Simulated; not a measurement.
An ordered 8-atom cell of AlIn3N4 on the zincblende lattice (Amm2), relaxed with r2SCAN. It is orthorhombic, Amm2 (No. 38); conventional cell a = 3.412 Å, b = 6.858 Å, c = 9.705 Å, 14.19 Å³ an atom. Al is surrounded by 4 N at 1.92–2.00 Å; In is surrounded by 4 N at 2.11–2.21 Å; In is surrounded by 4 N at 2.10–2.16 Å; N is surrounded by 2 Al at 2.00 Å and 2 In at 2.21 Å; N is surrounded by 1 Al at 1.92 Å and 3 In at 2.16 Å; N is surrounded by 4 In at 2.10–2.11 Å.

```
Al In N
1.0
     3.41225    0.00000    0.00000
     0.00000    3.42908    4.85251
     0.00000   -3.42908    4.85251
Al In N
1 3 4
Cartesian
  0.0000 0.0000 -0.0121
  1.7061 -1.7089 2.4289
  1.7061 1.7089 2.4289
  0.0000 0.0000 4.8361
  1.7061 0.0000 1.0276
  0.0000 -1.8589 3.7432
  0.0000 1.8589 3.7432
  1.7061 0.0000 6.0665
```

4 runs of the program on this cell differ in the functional (and in the settings that go with it). Levels are in eV from each run's valence top; v1 is the last filled band, c1 the first empty one.

Run A, mean stress -1.4 GPa (compression positive):
```tsv
point	v5	v3	v1	c1	c2	c3
Γ	-0.95	-0.16	0.00	1.86	4.76	5.51
Y	-1.67	-1.10	-0.79	4.68	5.18	6.90
C₀	-1.49	-1.17	-0.46	4.81	5.47	6.02
```

Run B, mean stress 0.0 GPa (compression positive):
```tsv
point	v5	v3	v1	c1	c2	c3
Γ	-0.90	-0.19	0.00	0.53	3.43	3.97
Y	-1.58	-1.04	-0.73	3.18	3.70	5.21
C₀	-1.40	-1.09	-0.42	3.28	3.94	4.49
```

Run C, mean stress -1.2 GPa (compression positive):
```tsv
point	v5	v3	v1	c1	c2	c3
Γ	-0.94	-0.18	0.00	1.21	4.04	4.78
Y	-1.66	-1.09	-0.77	3.95	4.45	6.14
C₀	-1.47	-1.15	-0.45	4.07	4.73	5.28
```

Run D, mean stress +4.0 GPa (compression positive):
```tsv
point	v5	v3	v1	c1	c2	c3
Γ	-0.88	-0.19	0.00	0.21	3.04	3.51
Y	-1.54	-1.02	-0.72	2.83	3.30	4.74
C₀	-1.38	-1.08	-0.41	2.92	3.53	4.03
```

**Question.** Match the runs to PBE, r2SCAN, HSE06, PBE0.

**Answer.** A is PBE0, B is r2SCAN, C is HSE06, D is PBE. In order of the gap: PBE 0.21, r2SCAN 0.53, HSE06 1.21, PBE0 1.86 eV. The stress vanishes for r2SCAN, which relaxed the cell.

Values at 0 K without nuclear motion; spin polarisation is off, and the phase may be a hypothetical one.

No spin-orbit coupling is included; it can move band edges with weight on the heavy atoms by tenths of an eV.

The stress of a hybrid is loosely converged in these runs.

The meshes of the hybrids are coarse, so their gaps aren't converged to the digits shown.

Wall-clock times with 8 atoms in the input: PBE band structure, 15 s; r2SCAN single point, 30 s; r2SCAN relaxation, 38 s; PBE relaxation, 38 s; PBE0 single point, 2 min; HSE06 single point, 2.1 min. They ran on 4 threads of Arm Neoverse V1. Launch command: `dft run input.yaml --threads 4 --pin off --max-ram 6451MiB --backend cpu --events-out ev --progress --plain --runs-dir out`. The times give a sense of scale, and aren't a controlled comparison. The hosts were shared with other jobs. The program was a development build.
